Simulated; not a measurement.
**Ca started on a Hf site next to Ca started on a Hf site in cubic perovskite SrHfO3, 40 atoms, charge 0**

All numbers come from an electronic-structure code (PAW, plane waves, no spin–orbit coupling) at the single k point (¼, ¼, ¼) without its symmetry partners. The atoms were relaxed with PBEsol in a fixed cell; other functionals are single points on those atoms unless said otherwise. The valence top and gap of the host come from its small cell on a dense mesh, with the band extrema sought between the mesh points, lined up by the mean potential, PBEsol gap 3.72 eV, r²SCAN gap 4.39 eV.

Cell: a = 8.211 Å, b = 8.211 Å, c = 8.211 Å, α = 90.00°, β = 90.00°, γ = 90.00°.

Nearest atoms after relaxation, from the placed atom (for vacancies from the middle of the vacant sites): O at 2.21 Å, O at 2.23 Å, O at 2.23 Å, O at 2.25 Å, O at 2.26 Å, O at 2.27 Å, Sr at 3.40 Å, Sr at 3.48 Å.

Chemical potentials μ are those of reference phases of the elements at zero temperature by the same functional (the usual solids, diamond for C, grey Sn, and the molecules H2, N2, O2, F2, Cl2, Br2 and S8).

| functional | E(defect) − E(host) − Σ nμ + q·E_VBM (eV) | monopole (eV) | alignment (eV) | formation energy at E_F = VBM (eV) | moment (μB) | wall time, shared host |
| --- | --- | --- | --- | --- | --- | --- |
| PBEsol | 13.42 | 0.00 | 0.00 | 13.42 | 2.0 (absolute 3.8) | 36 s on NVIDIA GB200 (relaxation) |
| r²SCAN | 14.93 | 0.00 | 0.00 | 14.93 | 2.0 (absolute 4.0) | 6.6 s on NVIDIA GB200 |

r²SCAN one-electron levels near the gap (the ten most localised at most), from the host's valence top:

| level (eV) | spin | filling | atoms sharing it | element of the atom with most weight |
| --- | --- | --- | --- | --- |
| -0.23 | up | 0.01 | 8.9 | O |
| -0.08 | down | 0.00 | 7.0 | O |
| 0.66 | down | 0.00 | 3.5 | O |
| 0.97 | down | 0.00 | 3.1 | O |

PBEsol tends to spread a hole over several anions where a hybrid would trap it on one, and single points on PBEsol atoms lack that distortion.

All elements are taken at their own reference at once; growth conditions shift these energies, within the limits that competing phases set.

The ideal cubic host may itself distort, and that gain is in these energies.

One k point and a cell of this size can leave errors of several tenths of an eV in such numbers.
